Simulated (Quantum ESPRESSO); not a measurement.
**GaSb (F-43m): phonons by linear response**

How does GaSb (F-43m) vibrate, and is this structure a minimum?

Program: Quantum ESPRESSO 7.5. Level of theory: DFT LDA, scalar-relativistic, plane waves, PseudoDojo norm-conserving pseudopotentials. Results are calculated unless marked as measured.

The database entry behind the starting cell differs from later determinations by our own check (about 0.4 % long), so it need not match the best structure at ambient conditions.

## (1) The structure

It takes space group F-43m (No. 216, cubic). Conventional cell: a = 6.118 Å, b = 6.118 Å, c = 6.118 Å, α = 90.00°, β = 90.00°, γ = 90.00°. Ga has 4 Sb at 2.65 Å nearest. Nearest to Sb lie 4 Ga at 2.65 Å. Farther neighbours are not listed.

Coordinates:

```cif
data_structure
_symmetry_space_group_name_H-M 'P 1'
_symmetry_Int_Tables_number 1
_cell_length_a 4.3261
_cell_length_b 4.3261
_cell_length_c 4.3261
_cell_angle_alpha 60.000
_cell_angle_beta 60.000
_cell_angle_gamma 60.000
_cell_volume 57.25
loop_
_atom_site_label
_atom_site_type_symbol
_atom_site_fract_x
_atom_site_fract_y
_atom_site_fract_z
_atom_site_occupancy
Ga1 Ga 0.00000 0.00000 0.00000 1
Sb2 Sb 0.25000 0.25000 0.25000 1
```

## (2) A probe with smearing

Before anything dear is run, a loose run with smearing shows whether this is a metal and how far the cell is from rest.

Contents of probe.in:

```
&CONTROL
  calculation = 'scf'
  prefix      = 'x'
  outdir      = './tmp'
  pseudo_dir  = './pseudo'
  tprnfor     = .true.
  tstress     = .true.
  verbosity   = 'high'
/
&SYSTEM
  ibrav       = 0
  nat         = 2
  ntyp        = 2
  ecutwfc     = 92.0
  occupations = 'smearing'
  smearing    = 'gaussian'
  degauss     = 0.01
/
&ELECTRONS
  conv_thr         = 1.0d-07
  mixing_beta      = 0.7
  electron_maxstep = 100
/
ATOMIC_SPECIES
 Ga     69.7230  Ga.upf
 Sb    121.7600  Sb.upf
CELL_PARAMETERS angstrom
    -3.059000000    0.000000000    3.059000000
     0.000000000    3.059000000    3.059000000
    -3.059000000    3.059000000    0.000000000
ATOMIC_POSITIONS crystal
 Ga     0.000000000   0.000000000   0.000000000
 Sb     0.250000000   0.250000000   0.250000000
K_POINTS automatic
 6 6 6 1 1 1
```

Started as:

```sh
$ OMP_NUM_THREADS=1 mpirun -n 4 pw.x -nk 4 -in probe.in > probe.out
```

What it wrote:

```text
[banners, grids, parts of the stress and lines that vanish by symmetry left out]
Program PWSCF v.7.5
     Message from routine setup:
     using ibrav=0 with symmetry is DISCOURAGED, use correct ibrav instead
[...]
kinetic-energy cutoff     =      92.0000  Ry
     charge density cutoff     =     368.0000  Ry
     scf convergence threshold =      1.0E-07
[...]
Exchange-correlation= SLA  PW   NOGX NOGC
                           (   1   4   0   0   0   0   0)
[...]
24 Sym. Ops. (no inversion) found
[...]
(     0          1          0      )
                  (     0          0          1      )
[...]
(  0.0000000  1.0000000  0.0000000 )
                  ( -0.0000000 -0.0000000  1.0000000 )
[...]
(     1          0         -1      )
                  (     0          0         -1      )
[...]
(  0.0000000  1.0000000  0.0000000 )
[...]
(    -1          0          1      )
                  (    -1          0          0      )
[...]
( -0.0000000 -0.0000000  1.0000000 )
                  (  0.0000000 -1.0000000 -0.0000000 )
[...]
number of k points=    28  Gaussian smearing, width (Ry)=  0.0100
[...]
End of self-consistent calculation
[...]
the Fermi energy is     8.1150 ev
!    total energy              =    -334.22532555 Ry
[...]
convergence has been achieved in   6 iterations
[...]
atom    1 type  1   force =     0.00000000   -0.00000000   -0.00000000
     atom    2 type  2   force =    -0.00000000   -0.00000000    0.00000000
[...]
Total force =     0.000000     Total SCF correction =     0.000000
[...]
total   stress  (Ry/bohr**3)                   (kbar)     P=      -17.91
[...]
XML data file, charge density, pseudopotentials, collected wavefunctions

   JOB DONE.
```

Elapsed: 5.8 s, on 4 MPI ranks of Intel Xeon 6975P-C (Granite Rapids), shared host; 22 s of CPU time.

Read from the output:

```yaml
volume_per_atom: 28.62 Å³
pressure: -1.791 GPa
gap_on_the_k_mesh: 0.4585 eV
```

A gap of 0.46 eV opens on this mesh, so the crystal is taken as an insulator; the start stands at -1.8 GPa.

## (3) Relaxation

The relaxation runs at a cutoff a fifth above that of the response, since stress converges more slowly with the basis than frequencies do. Forces and stress are brought to rest with tight thresholds.

Contents of relax.in:

```
&CONTROL
  calculation   = 'vc-relax'
  prefix        = 'x'
  outdir        = './tmp'
  pseudo_dir    = './pseudo'
  tprnfor       = .true.
  tstress       = .true.
  forc_conv_thr = 2.0d-05
  etot_conv_thr = 1.0d-07
  nstep         = 40
/
&SYSTEM
  ibrav       = 0
  nat         = 2
  ntyp        = 2
  ecutwfc     = 110
  occupations = 'fixed'
  nbnd        = 16
/
&ELECTRONS
  conv_thr         = 1.0d-11
  mixing_beta      = 0.7
  electron_maxstep = 100
/
&IONS
/
&CELL
  press_conv_thr = 0.2
/
ATOMIC_SPECIES
 Ga     69.7230  Ga.upf
 Sb    121.7600  Sb.upf
CELL_PARAMETERS angstrom
    -3.059000000    0.000000000    3.059000000
     0.000000000    3.059000000    3.059000000
    -3.059000000    3.059000000    0.000000000
ATOMIC_POSITIONS crystal
 Ga     0.000000000   0.000000000   0.000000000
 Sb     0.250000000   0.250000000   0.250000000
K_POINTS automatic
 10 10 10 1 1 1
```

Started as:

```sh
$ OMP_NUM_THREADS=1 mpirun -n 4 pw.x -nk 4 -in relax.in > relax.out
```

What it wrote:

```text
[banners, grids, parts of the stress and lines that vanish by symmetry left out]
[banner, memory and clock lines left out]
Program PWSCF v.7.5

[...]
kinetic-energy cutoff     =     110.0000  Ry
     charge density cutoff     =     440.0000  Ry
     scf convergence threshold =      1.0E-11
[...]
energy convergence thresh.=      1.0E-07
     force convergence thresh. =      2.0E-05
     press convergence thresh. =      2.0E-01
     Exchange-correlation= SLA  PW   NOGX NOGC
                           (   1   4   0   0   0   0   0)
[...]
24 Sym. Ops. (no inversion) found
[...]
number of k points=   110
[...]
End of self-consistent calculation
[...]
highest occupied, lowest unoccupied level (ev):     7.9493    8.3003
!    total energy              =    -334.22539179 Ry
[...]
convergence has been achieved in   9 iterations
[...]
atom    1 type  1   force =    -0.00000000    0.00000000    0.00000000
     atom    2 type  2   force =     0.00000000    0.00000000    0.00000000
     Total force =     0.000000     Total SCF correction =     0.000000
[...]
total   stress  (Ry/bohr**3)                   (kbar)     P=      -18.01
[...]
number of bfgs steps    =   0
[...]
CELL_PARAMETERS (angstrom)
[...]
ATOMIC_POSITIONS (crystal)
Ga               0.0000000000        0.0000000000        0.0000000000
Sb               0.2500000000        0.2500000000        0.2500000000
[...]
New effective cutoffs (rho, wfc):  442.19  110.67
[...]
End of self-consistent calculation
[...]
highest occupied, lowest unoccupied level (ev):     8.0738    8.4451
!    total energy              =    -334.22577212 Ry
[...]
convergence has been achieved in   6 iterations
[...]
atom    1 type  1   force =    -0.00000000   -0.00000000    0.00000000
     atom    2 type  2   force =     0.00000000    0.00000000   -0.00000000
     Total force =     0.000000     Total SCF correction =     0.000000
[...]
total   stress  (Ry/bohr**3)                   (kbar)     P=      -13.59
[...]
number of bfgs steps    =   1
[...]
CELL_PARAMETERS (angstrom)
[...]
ATOMIC_POSITIONS (crystal)
Ga               0.0000000000       -0.0000000000        0.0000000000
Sb               0.2500000000        0.2500000000        0.2500000000
[...]
New effective cutoffs (rho, wfc):  446.29  111.70
[...]
End of self-consistent calculation
[...]
highest occupied, lowest unoccupied level (ev):     8.2637    8.6659
!    total energy              =    -334.22613402 Ry
[...]
convergence has been achieved in   9 iterations
[...]
atom    1 type  1   force =     0.00000000   -0.00000000   -0.00000000
     atom    2 type  2   force =    -0.00000000   -0.00000000   -0.00000000
     Total force =     0.000000     Total SCF correction =     0.000000
[...]
total   stress  (Ry/bohr**3)                   (kbar)     P=       -6.54
[...]
number of bfgs steps    =   2
[...]
CELL_PARAMETERS (angstrom)
[...]
ATOMIC_POSITIONS (crystal)
[...]
New effective cutoffs (rho, wfc):  450.08  112.65
[...]
End of self-consistent calculation
[...]
highest occupied, lowest unoccupied level (ev):     8.4402    8.8713
!    total energy              =    -334.22623557 Ry
[...]
convergence has been achieved in   9 iterations
[...]
atom    1 type  1   force =     0.00000000   -0.00000000    0.00000000
     atom    2 type  2   force =     0.00000000    0.00000000    0.00000000
     Total force =     0.000000     Total SCF correction =     0.000000
[...]
total   stress  (Ry/bohr**3)                   (kbar)     P=        0.35
[...]
number of bfgs steps    =   3
[...]
CELL_PARAMETERS (angstrom)
[...]
ATOMIC_POSITIONS (crystal)
[...]
New effective cutoffs (rho, wfc):  449.89  112.60
[...]
End of self-consistent calculation
[...]
highest occupied, lowest unoccupied level (ev):     8.4313    8.8609
!    total energy              =    -334.22623584 Ry
[...]
convergence has been achieved in   7 iterations
[...]
atom    1 type  1   force =    -0.00000000    0.00000000    0.00000000
     atom    2 type  2   force =     0.00000000    0.00000000    0.00000000
     Total force =     0.000000     Total SCF correction =     0.000000
[...]
total   stress  (Ry/bohr**3)                   (kbar)     P=       -0.01
[...]
number of bfgs steps    =   4
[...]
small trust_radius: resetting bfgs history
[...]
CELL_PARAMETERS (angstrom)
[...]
ATOMIC_POSITIONS (crystal)
[...]
New effective cutoffs (rho, wfc):  449.89  112.60
[...]
End of self-consistent calculation
[...]
highest occupied, lowest unoccupied level (ev):     8.4313    8.8610
!    total energy              =    -334.22623584 Ry
[...]
convergence has been achieved in   2 iterations
[...]
atom    1 type  1   force =    -0.00000000   -0.00000000    0.00000000
     atom    2 type  2   force =     0.00000000   -0.00000000   -0.00000000
     Total force =     0.000000     Total SCF correction =     0.000000
[...]
total   stress  (Ry/bohr**3)                   (kbar)     P=       -0.01
[...]
bfgs converged in   6 scf cycles and   5 bfgs steps
[...]
End of BFGS Geometry Optimization
     Final enthalpy           =    -334.2262358400 Ry
     File ./tmp/x.bfgs deleted, as requested
[...]
CELL_PARAMETERS (angstrom)
[...]
ATOMIC_POSITIONS (crystal)
Ga               0.0000000000        0.0000000000       -0.0000000000
Sb               0.2500000000        0.2500000000        0.2500000000
[...]
Final scf calculation at the relaxed structure.
[...]
kinetic-energy cutoff     =     110.0000  Ry
     charge density cutoff     =     440.0000  Ry
     scf convergence threshold =      1.0E-13
[...]
press convergence thresh. =      2.0E-01
     Exchange-correlation= SLA  PW   NOGX NOGC
                           (   1   4   0   0   0   0   0)
[...]
24 Sym. Ops. (no inversion) found
[...]
number of k points=   110
[...]
c_bands:  1 eigenvalues not converged
     c_bands:  1 eigenvalues not converged
[...]
End of self-consistent calculation
[...]
highest occupied, lowest unoccupied level (ev):     8.4313    8.8610
!    total energy              =    -334.22623052 Ry
[...]
convergence has been achieved in  11 iterations
[...]
atom    1 type  1   force =     0.00000000    0.00000000   -0.00000000
     atom    2 type  2   force =    -0.00000000   -0.00000000    0.00000000
     Total force =     0.000000     Total SCF correction =     0.000000
[...]
total   stress  (Ry/bohr**3)                   (kbar)     P=        0.01
[...]
XML data file, charge density, pseudopotentials, collected wavefunctions
```

The job ended after 3.3 min (4 MPI ranks).

Relaxation path:

```csv
step,energy less that of the first step (eV),largest force (eV/Å),pressure (GPa),volume (Å³)
1,0.0000,0.0000,-1.80,57.25
2,-0.0052,0.0000,-1.36,56.72
3,-0.0101,0.0000,-0.65,55.94
4,-0.0115,0.0000,0.03,55.24
5,-0.0115,0.0000,0.00,55.27
6,-0.0115,0.0000,0.00,55.27
7,-0.0114,0.0000,0.00,55.27
```

```
conventional cell, symmetrised  before  after  change
                         a (Å)   6.118  6.047  -1.2 %
                         b (Å)   6.118  6.047  -1.2 %
                         c (Å)   6.118  6.047  -1.2 %
              volume (Å³/atom)   28.62  27.64  -3.4 %
```

The relaxed structure:

```cif
data_structure
_symmetry_space_group_name_H-M 'P 1'
_symmetry_Int_Tables_number 1
_cell_length_a 4.2758
_cell_length_b 4.2758
_cell_length_c 4.2758
_cell_angle_alpha 60.000
_cell_angle_beta 60.000
_cell_angle_gamma 60.000
_cell_volume 55.27
loop_
_atom_site_label
_atom_site_type_symbol
_atom_site_fract_x
_atom_site_fract_y
_atom_site_fract_z
_atom_site_occupancy
Ga1 Ga 0.00000 0.00000 0.00000 1
Sb2 Sb 0.25000 0.25000 0.25000 1
```

The last row of the table of steps is pw.x's closing run on a basis chosen anew for the final cell, so its energy can jump.

Numbers from this step:

```
volume per atom   : 27.64 Å³
pressure          : 0.001 GPa
gap on the k-mesh : 0.4297 eV
```

The volume changes by -3.4 % from the cell with which this run began.

## (4) Ground state

Perturbation theory inherits every error of the wavefunctions, so the threshold is set near the limit of the arithmetic. With a gap, occupations are fixed, which also allows the response to an electric field.

Contents of scf.in:

```
&CONTROL
  calculation = 'scf'
  prefix      = 'x'
  outdir      = './tmp'
  pseudo_dir  = './pseudo'
  tprnfor     = .true.
  tstress     = .true.
/
&SYSTEM
  ibrav       = 0
  nat         = 2
  ntyp        = 2
  ecutwfc     = 92.0
  occupations = 'fixed'
  nbnd        = 16
/
&ELECTRONS
  conv_thr         = 1.0d-12
  mixing_beta      = 0.7
  electron_maxstep = 100
/
ATOMIC_SPECIES
 Ga     69.7230  Ga.upf
 Sb    121.7600  Sb.upf
CELL_PARAMETERS angstrom
    -3.023420686    0.000000000    3.023420686
     0.000000000    3.023420686    3.023420686
    -3.023420686    3.023420686    0.000000000
ATOMIC_POSITIONS crystal
 Ga     0.000000000   0.000000000   0.000000000
 Sb     0.250000000   0.250000000   0.250000000
K_POINTS automatic
 8 8 8 1 1 1
```

Started as:

```sh
$ OMP_NUM_THREADS=1 mpirun -n 4 pw.x -nk 4 -in scf.in > scf.out
```

What it wrote:

```text
[banners, grids, parts of the stress and lines that vanish by symmetry left out]
[banner, memory and clock lines left out]
Program PWSCF v.7.5

[...]
kinetic-energy cutoff     =      92.0000  Ry
     charge density cutoff     =     368.0000  Ry
     scf convergence threshold =      1.0E-12
[...]
Exchange-correlation= SLA  PW   NOGX NOGC
                           (   1   4   0   0   0   0   0)
[...]
24 Sym. Ops. (no inversion) found
[...]
number of k points=    60
[...]
End of self-consistent calculation
[...]
highest occupied, lowest unoccupied level (ev):     8.4049    8.8712
!    total energy              =    -334.22620773 Ry
[...]
convergence has been achieved in  10 iterations
[...]
atom    1 type  1   force =    -0.00000000   -0.00000000   -0.00000000
     atom    2 type  2   force =    -0.00000000    0.00000000    0.00000000
     Total force =     0.000000     Total SCF correction =     0.000000
[...]
total   stress  (Ry/bohr**3)                   (kbar)     P=        0.03
[...]
XML data file, charge density, pseudopotentials, collected wavefunctions
```

Run time: 14 s. Hardware: 4 MPI ranks.

Numbers from this step:

```yaml
pressure: 0.003000 GPa
gap_on_the_k_mesh: 0.4663 eV
```

The cell stands at 0.0030 GPa, close enough for phonons.

[end of part 1 of 5]

[Host names and launcher messages were left out of these logs when they were recorded.]

[Logs are printed without paths, hosts, clocks, repeated set-up lines and the standing remarks that a program may print on its own settings, such as how far it seeks lower states.]

[Hosts, paths, dates, database ids (printed as entryN), source tags and the programs' standing remarks are cut or masked in the printed files.]
